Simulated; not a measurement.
The calculation used DFT PBE, scalar-relativistic, plane waves, PAW. Settings: cutoff 420 eV, Γ-centred meshes spaced at most about 0.3 Å⁻¹, and about 0.25 Å⁻¹ or finer for metals (2π included), Gaussian smearing. No spin polarisation.

Energies over the elements count from the elements' standard structures at the same level (O₂ as a molecule), with no fitted energy shifts.

These are static total energies at zero pressure. Only the structures computed here compete, so a lower one can exist. These runs have no spin–orbit coupling, which can matter for Ta. The cell is a metal run without spin; a magnetic state may lie lower.

A search for Li₃Ta₂O gave 5 distinct relaxed structures. Coordination counts Li or Ta atoms around O (for each partner element, those within 1.25 times its shortest distance or 1.15 times the sum of covalent radii, where it is the nearest in units of that sum or under 1.3; the shortest distance is added where it exceeds 1.18 times the sum of covalent radii). Cells relaxed within their symmetry can be saddle points.

Question: What is the best candidate for Li₃Ta₂O?

Answer: The one with space group P-3m1 (No. 164), reached from: K3I2Br type (P-3m1). It has a = 2.823 Å, c = 13.164 Å, 15.1 Å³/atom, no gap on the mesh. Li on a site of symmetry -3m is surrounded by 6 Li at 2.82 Å and 6 Ta at 3.08 Å; around Li on a site of symmetry 3m lie 3 O at 1.85 Å, 3 Li at 2.40 Å, 6 Li at 2.82 Å, 3 O at 3.38 Å and 3 Ta at 3.49 Å; Ta has 6 Ta at 2.82 Å, 3 Li at 3.08 Å and 3 Li at 3.49 Å; O has 6 Li at 1.85 Å. Its energy over the elements is −0.30 eV/atom. Whether it is stable depends on the other phases of the system, which aren't compared here. An observed structure of this formula, if there is one, may be missing.

```cif
data_structure
_symmetry_space_group_name_H-M 'P 1'
_symmetry_Int_Tables_number 1
_cell_length_a 2.8227
_cell_length_b 2.8227
_cell_length_c 13.1642
_cell_angle_alpha 90.000
_cell_angle_beta 90.000
_cell_angle_gamma 120.000
_cell_volume 90.84
loop_
_atom_site_label
_atom_site_type_symbol
_atom_site_fract_x
_atom_site_fract_y
_atom_site_fract_z
_atom_site_occupancy
Li1 Li 0.00000 0.00000 0.50000 1
Li2 Li 0.33333 0.66667 0.06714 1
Li3 Li 0.66667 0.33333 0.93286 1
Ta1 Ta 0.33333 0.66667 0.69882 1
Ta2 Ta 0.66667 0.33333 0.30118 1
O1 O 0.00000 0.00000 0.00000 1
```

Question: How much higher is the R-3m structure with 12.8 Å³/atom and coordination O 12 from 2.3 Å (reached from: random cell)?

Answer: 0.48 eV/atom. It has no gap on its mesh.

Question: How much higher is the P6/mmm structure with 16.2 Å³/atom and coordination O 6 (reached from: ScB2Ir3 type (P6/mmm))?

Answer: 1.04 eV/atom. It has no gap on its mesh.
